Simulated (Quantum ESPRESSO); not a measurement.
# CrTe2 (P4/mmm) in Quantum ESPRESSO: reference runs

Aim: a first look at CrTe2 with PBE, on the cell as given.

Everything below comes from runs of Quantum ESPRESSO 7.5. Logs are shortened: lines on timing, memory, paths and dates and some standing lists are left out, and cuts for length are marked.

## (1) The structure

Symmetry: P4/mmm, No. 123, tetragonal system. The conventional cell has a = 5.022 Å, b = 5.022 Å, c = 3.088 Å, α = 90.00°, β = 90.00°, γ = 90.00°. Cr (site symmetry 4/mmm) is surrounded by 8 Te at 2.95 Å and 2 Cr at 3.09 Å. Te (site symmetry mmm) is surrounded by 4 Cr at 2.95 Å and 2 Te at 3.09 Å.

The cell was built by a generator and needn't be a form met in nature.

## (2) Single point, PBE, collinear spin, ferromagnetic start

The input, pw.in:

```
&CONTROL
  calculation = 'scf'
  prefix = 'pwscf'
  outdir = './tmp'
  pseudo_dir = './pseudo'
  tprnfor = .true.
  tstress = .true.
  disk_io = 'nowf'
/
&SYSTEM
  ibrav = 0
  nat = 3
  ntyp = 2
  ecutwfc = 55
  ecutrho = 440
  nbnd = 23
  occupations = 'smearing'
  smearing = 'fd'
  degauss = 0.00367493
  nspin = 2
  starting_magnetization(1) = 0.2143
  starting_magnetization(2) = 0
/
&ELECTRONS
  conv_thr = 6d-10
  electron_maxstep = 120
  mixing_beta = 0.3
/
ATOMIC_SPECIES
Cr    51.9961 cr_pbe_v1.5.uspp.F.UPF
Te   127.6000 Te_pbe_v1.uspp.F.UPF
CELL_PARAMETERS angstrom
   5.0216005300    0.0000000000    0.0000000000
   0.0000000000    5.0216005300    0.0000000000
   0.0000000000    0.0000000000    3.0876942200
ATOMIC_POSITIONS crystal
Cr     0.0000000000    0.0000000000    0.0000000000
Te     0.5000000000    0.0000000000    0.5000000000
Te     0.0000000000    0.5000000000    0.5000000000
K_POINTS automatic
6 6 9 0 0 0
```

Potentials or basis: SSSP 1.3 efficiency PBE.

Command:

```console
$ OMP_NUM_THREADS=1 pw.x -in pw.in > pw.out
```

pw.out:

```text
This program is part of the open-source Quantum ESPRESSO suite
     for quantum simulation of materials; please cite
         "P. Giannozzi et al., J. Phys.:Condens. Matter 21 395502 (2009);
         "P. Giannozzi et al., J. Phys.:Condens. Matter 29 465901 (2017);
         "P. Giannozzi et al., J. Chem. Phys. 152 154105 (2020);
     in publications or presentations arising from this work. More details at

     Message from routine setup:
     using ibrav=0 with symmetry is DISCOURAGED, use correct ibrav instead

     G-vector sticks info
     --------------------
     sticks:   dense  smooth     PW     G-vecs:    dense   smooth      PW
     Sum        3149    1581    481                81899    28927    4767

     Using Slab Decomposition

     bravais-lattice index     =            0
     lattice parameter (alat)  =       9.4894  a.u.
     unit-cell volume          =     525.4304 (a.u.)^3
     number of atoms/cell      =            3
     number of atomic types    =            2
     number of electrons       =        26.00
     number of Kohn-Sham states=           23
     kinetic-energy cutoff     =      55.0000  Ry
     charge density cutoff     =     440.0000  Ry
     scf convergence threshold =      6.0E-10
     mixing beta               =       0.3000
     number of iterations used =            8  plain     mixing
     Exchange-correlation= SLA  PW   PBE  PBE
                           (   1   4   3   4   0   0   0)

     celldm(1)=   9.489450  celldm(2)=   0.000000  celldm(3)=   0.000000
     celldm(4)=   0.000000  celldm(5)=   0.000000  celldm(6)=   0.000000

     crystal axes: (cart. coord. in units of alat)
               a(1) = (   1.000000   0.000000   0.000000 )
               a(2) = (   0.000000   1.000000   0.000000 )
               a(3) = (   0.000000   0.000000   0.614882 )

     reciprocal axes: (cart. coord. in units 2 pi/alat)
               b(1) = (  1.000000  0.000000  0.000000 )
               b(2) = (  0.000000  1.000000  0.000000 )
               b(3) = (  0.000000  0.000000  1.626327 )

     PseudoPot. # 1 for Cr read from file:
     cr_pbe_v1.5.uspp.F.UPF
     Pseudo is Ultrasoft + core correction, Zval = 14.0
     Generated by new atomic code, or converted to UPF format
     Using radial grid of  857 points,  6 beta functions with:
                l(1) =   0
                l(2) =   0
                l(3) =   1
                l(4) =   1
                l(5) =   2
                l(6) =   2
     Q(r) pseudized with  8 coefficients,  rinner =    0.950   0.950   0.950
                                                       0.950   0.950

     PseudoPot. # 2 for Te read from file:
     Te_pbe_v1.uspp.F.UPF
     Pseudo is Ultrasoft + core correction, Zval =  6.0
     Generated by new atomic code, or converted to UPF format
     Using radial grid of  891 points,  5 beta functions with:
                l(1) =   0
                l(2) =   0
                l(3) =   1
                l(4) =   1
                l(5) =   2
     Q(r) pseudized with  6 coefficients,  rinner =    1.800   1.800   1.800
                                                       1.800   1.800

     atomic species   valence    mass     pseudopotential
     Cr               14.00    51.99610     Cr( 1.00)
     Te                6.00   127.60000     Te( 1.00)

     Starting magnetic structure
     atomic species   magnetization
     Cr              0.214
     Te              0.000

     16 Sym. Ops., with inversion, found

   Cartesian axes

     site n.     atom                  positions (alat units)
         1        Cr     tau(   1) = (   0.0000000   0.0000000   0.0000000  )
         2        Te     tau(   2) = (   0.5000000   0.0000000   0.3074412  )
         3        Te     tau(   3) = (   0.0000000   0.5000000   0.3074412  )

     number of k points=    50  Fermi-Dirac smearing, width (Ry)=  0.0037
                       cart. coord. in units 2pi/alat
        k(    1) = (   0.0000000   0.0000000   0.0000000), wk =   0.0030864
        k(    2) = (   0.0000000   0.0000000   0.1807030), wk =   0.0061728
        k(    3) = (   0.0000000   0.0000000   0.3614060), wk =   0.0061728
        k(    4) = (   0.0000000   0.0000000   0.5421090), wk =   0.0061728
        k(    5) = (   0.0000000   0.0000000   0.7228120), wk =   0.0061728
        k(    6) = (   0.0000000   0.1666667   0.0000000), wk =   0.0123457
[... 42 lines left out ...]
        k(   49) = (  -0.5000000  -0.5000000   0.5421090), wk =   0.0061728
        k(   50) = (  -0.5000000  -0.5000000   0.7228120), wk =   0.0061728

     Dense  grid:    81899 G-vectors     FFT dimensions: (  64,  64,  40)

     Smooth grid:    28927 G-vectors     FFT dimensions: (  45,  45,  27)

     Generating pointlists ...
     new r_m :   0.2421 (alat units)  2.2976 (a.u.) for type    1
     new r_m :   0.2421 (alat units)  2.2976 (a.u.) for type    2

     Initial potential from superposition of free atoms

     starting charge      24.9996, renormalised to      26.0000

     negative rho (up, down):  6.398E-04 4.128E-04
     Starting wfcs are   18 randomized atomic wfcs +    5 random wfcs

     Self-consistent Calculation

     iteration #  1     ecut=    55.00 Ry     beta= 0.30
     Davidson diagonalization with overlap
     ethr =  1.00E-02,  avg # of iterations =  6.3

     Threshold (ethr) on eigenvalues was too large:
     Diagonalizing with lowered threshold

     Davidson diagonalization with overlap
     ethr =  9.04E-04,  avg # of iterations =  1.4

     negative rho (up, down):  4.329E-04 6.379E-04

     total energy              =    -228.36401690 Ry
     estimated scf accuracy    <       0.26298230 Ry

     total magnetization       =     3.27 Bohr mag/cell
     absolute magnetization    =     3.37 Bohr mag/cell

     iteration #  2     ecut=    55.00 Ry     beta= 0.30
     Davidson diagonalization with overlap
     ethr =  1.01E-03,  avg # of iterations =  1.9

     negative rho (up, down):  3.098E-04 8.341E-04

     total energy              =    -228.36769999 Ry
     estimated scf accuracy    <       0.43935419 Ry

     total magnetization       =     3.69 Bohr mag/cell
     absolute magnetization    =     3.81 Bohr mag/cell

     iteration #  3     ecut=    55.00 Ry     beta= 0.30
     Davidson diagonalization with overlap
     ethr =  1.01E-03,  avg # of iterations =  1.1

     negative rho (up, down):  2.792E-05 2.203E-03

     total energy              =    -228.41565356 Ry
     estimated scf accuracy    <       0.03360975 Ry

     total magnetization       =     3.60 Bohr mag/cell
     absolute magnetization    =     3.74 Bohr mag/cell

     iteration #  4     ecut=    55.00 Ry     beta= 0.30
     Davidson diagonalization with overlap
     ethr =  1.29E-04,  avg # of iterations =  2.9

     negative rho (up, down):  0.000E+00 3.537E-03

     total energy              =    -228.42526873 Ry
     estimated scf accuracy    <       0.00369459 Ry

     total magnetization       =     3.78 Bohr mag/cell
     absolute magnetization    =     3.96 Bohr mag/cell

     iteration #  5     ecut=    55.00 Ry     beta= 0.30
     Davidson diagonalization with overlap
     ethr =  1.42E-05,  avg # of iterations =  4.4

     negative rho (up, down):  0.000E+00 4.359E-03

     total energy              =    -228.42761350 Ry
     estimated scf accuracy    <       0.00125160 Ry

     total magnetization       =     3.91 Bohr mag/cell
     absolute magnetization    =     4.12 Bohr mag/cell

     iteration #  6     ecut=    55.00 Ry     beta= 0.30
     Davidson diagonalization with overlap
     ethr =  4.81E-06,  avg # of iterations =  2.6

     negative rho (up, down):  0.000E+00 4.339E-03

     total energy              =    -228.42823149 Ry
     estimated scf accuracy    <       0.00011146 Ry

     total magnetization       =     3.97 Bohr mag/cell
     absolute magnetization    =     4.21 Bohr mag/cell

     iteration #  7     ecut=    55.00 Ry     beta= 0.30
     Davidson diagonalization with overlap
     ethr =  4.29E-07,  avg # of iterations =  2.7

     negative rho (up, down):  0.000E+00 4.356E-03

     total energy              =    -228.42831006 Ry
     estimated scf accuracy    <       0.00002458 Ry

     total magnetization       =     4.00 Bohr mag/cell
     absolute magnetization    =     4.24 Bohr mag/cell

     iteration #  8     ecut=    55.00 Ry     beta= 0.30
     Davidson diagonalization with overlap
     ethr =  9.45E-08,  avg # of iterations =  1.9

     negative rho (up, down):  0.000E+00 4.357E-03

     total energy              =    -228.42832532 Ry
     estimated scf accuracy    <       0.00001065 Ry

     total magnetization       =     4.00 Bohr mag/cell
     absolute magnetization    =     4.25 Bohr mag/cell

     iteration #  9     ecut=    55.00 Ry     beta= 0.30
     Davidson diagonalization with overlap
     ethr =  4.10E-08,  avg # of iterations =  2.2

     negative rho (up, down):  0.000E+00 4.349E-03

     total energy              =    -228.42834047 Ry
     estimated scf accuracy    <       0.00000067 Ry

     total magnetization       =     4.02 Bohr mag/cell
     absolute magnetization    =     4.27 Bohr mag/cell

     iteration # 10     ecut=    55.00 Ry     beta= 0.30
     Davidson diagonalization with overlap
     ethr =  2.59E-09,  avg # of iterations =  2.1

     negative rho (up, down):  0.000E+00 4.353E-03

     total energy              =    -228.42834143 Ry
     estimated scf accuracy    <       0.00000019 Ry

     total magnetization       =     4.02 Bohr mag/cell
     absolute magnetization    =     4.27 Bohr mag/cell

     iteration # 11     ecut=    55.00 Ry     beta= 0.30
     Davidson diagonalization with overlap
     ethr =  7.43E-10,  avg # of iterations =  2.2

     negative rho (up, down):  0.000E+00 4.353E-03

     total energy              =    -228.42834183 Ry
     estimated scf accuracy    <       0.00000002 Ry

     total magnetization       =     4.02 Bohr mag/cell
     absolute magnetization    =     4.27 Bohr mag/cell

     iteration # 12     ecut=    55.00 Ry     beta= 0.30
     Davidson diagonalization with overlap
     ethr =  5.88E-11,  avg # of iterations =  3.0

     negative rho (up, down):  0.000E+00 4.354E-03

     total energy              =    -228.42834194 Ry
     estimated scf accuracy    <          1.2E-09 Ry

     total magnetization       =     4.02 Bohr mag/cell
     absolute magnetization    =     4.27 Bohr mag/cell

     iteration # 13     ecut=    55.00 Ry     beta= 0.30
     Davidson diagonalization with overlap
     ethr =  4.66E-12,  avg # of iterations =  3.5

     negative rho (up, down):  0.000E+00 4.353E-03

     Magnetic moment per site  (integrated on atomic sphere of radius R)
     atom   1 (R=0.242)  charge= 12.8154  magn=  3.7133
     atom   2 (R=0.242)  charge=  3.7406  magn= -0.0223
     atom   3 (R=0.242)  charge=  3.7406  magn= -0.0223

     End of self-consistent calculation

     Number of k-points >= 100: set verbosity='high' to print the bands.

     the Fermi energy is     8.5212 ev

!    total energy              =    -228.42834203 Ry
     estimated scf accuracy    <          2.8E-10 Ry
     smearing contrib. (-TS)   =      -0.00143372 Ry
     internal energy E=F+TS    =    -228.42690831 Ry

     The total energy is F=E-TS. E is the sum of the following terms:
     one-electron contribution =    -139.86989934 Ry
     hartree contribution      =      79.34730670 Ry
     xc contribution           =     -51.60209952 Ry
     ewald contribution        =    -116.30221615 Ry

     total magnetization       =     4.02 Bohr mag/cell
     absolute magnetization    =     4.27 Bohr mag/cell

     convergence has been achieved in  13 iterations

     negative rho (up, down):  0.000E+00 4.353E-03

     Forces acting on atoms (cartesian axes, Ry/au):

     atom    1 type  1   force =     0.00000000    0.00000000    0.00000000
     atom    2 type  2   force =     0.00000000    0.00000000    0.00000000
     atom    3 type  2   force =     0.00000000    0.00000000    0.00000000

     Total force =     0.000000     Total SCF correction =     0.000000

     Computing stress (Cartesian axis) and pressure

     negative rho (up, down):  0.000E+00 4.353E-03
          total   stress  (Ry/bohr**3)                   (kbar)     P=       32.79
   0.00020048   0.00000000   0.00000000           29.49        0.00        0.00
   0.00000000   0.00020048   0.00000000            0.00       29.49        0.00
   0.00000000   0.00000000   0.00026777            0.00        0.00       39.39

=------------------------------------------------------------------------------=
   JOB DONE.
=------------------------------------------------------------------------------=
```

It took 100 s on 1 thread of Intel Xeon 6975P-C (Granite Rapids), shared host; peak memory 0.46 GiB.

Results:

| Quantity | Value |
| --- | --- |
| Free energy | -3107.9259 eV |
| Pressure | 3.3 GPa |
| Band gap on the k mesh | none (metal or under the smearing width) |
| Net moment | 4.02 μB per cell |
| Absolute moment | 4.27 μB per cell |
| Site moments | Cr +3.71; Te -0.02 μB |
| Valence electrons inside the program's atomic spheres | Cr 12.82; Te 3.74 |

Caveat: a cell with one magnetic atom can't hold antiferromagnetic order, which such compounds often take. Spin-orbit coupling is left out, which matters for the levels of Te.
